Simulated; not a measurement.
The elements of this relaxed trial crystal are hidden behind letters.

```
lattice vectors (Å)
  -3.7152    3.7152    2.3927
   3.7152   -3.7152    2.3927
   3.7152    3.7152   -2.3927
fractional positions
X 0.0000 0.0000 0.0000
Z 0.5818 0.2159 0.7977
Z 0.7841 0.5818 0.3659
Z 0.2159 0.4182 0.6341
Z 0.4182 0.7841 0.2023
Q 0.2500 0.7500 0.5000
Q 0.7500 0.2500 0.5000
Q 0.5000 0.5000 0.0000
```

Computed with DFT PBE, scalar-relativistic, plane waves, PAW. The final run on the 8-atom cell used 420 eV, a Γ-centred 8×8×8 mesh, 0.10 eV smearing and no spin polarisation.

| Property | Result |
| --- | --- |
| Space group | I4/m (No. 87) |
| Conventional cell | a = 7.430 Å, c = 4.785 Å |
| Volume per atom | 16.51 Å³ |
| Density | 9.66 g/cm³ |
| Energy over the elements | −1.68 eV/atom |
| Gap on the 8×8×8 mesh of the 8-atom cell | 0 eV (a metal) |

Energies are uncorrected and count from the elements' standard states at the same level.

**Question.** X is an s-block element of period 2, Z is a d-block element of period 6 and Q is a p-block element of period 2. Which elements are they?

**Answer.** X = Li, Z = Hf, Q = O, so the formula is LiHf4O3. Density times volume gives a mean mass of 9.66 × 16.51/1.6605 = 96.0 u per atom, and this set has 96.1 u. Li is surrounded by 2 O at 2.39 Å and 8 Hf at 3.25 Å; Hf is surrounded by 3 O at 2.09–2.20 Å, 2 Hf at 3.11 Å and 2 Li at 3.25 Å; around O on a site of symmetry -4 lie 4 Hf at 2.09 Å and 2 O at 2.39 Å; 1 more site not described. Other sets within the hints have nearly the same mass, so mass alone doesn't settle it; this one was computed.

These runs have no spin–orbit coupling, which can matter for Hf. An odd number of electrons in the primitive cell allows no gap without spin; a larger cell or a magnetic state could open one. The cell is a metal run without spin; a magnetic state may lie lower. A structure relaxed within its symmetry needn't be a true minimum. Another cell of the same search, in I4/mmm, lies 208 meV/atom lower, so this cell isn't the stable form at this level.

Timing: 3 of the runs behind this (PBE cell relaxation; inputs of 8 atoms) needed 43 s to 14 min of wall time each, on one thread of Intel Xeon Platinum 8488C (Sapphire Rapids). Launch command: `dft run input.yaml --threads 1 --pin off --max-ram 2560MiB --backend cpu --events-out ev --progress --plain --runs-dir out`. The hosts were shared, and the program was a development build.
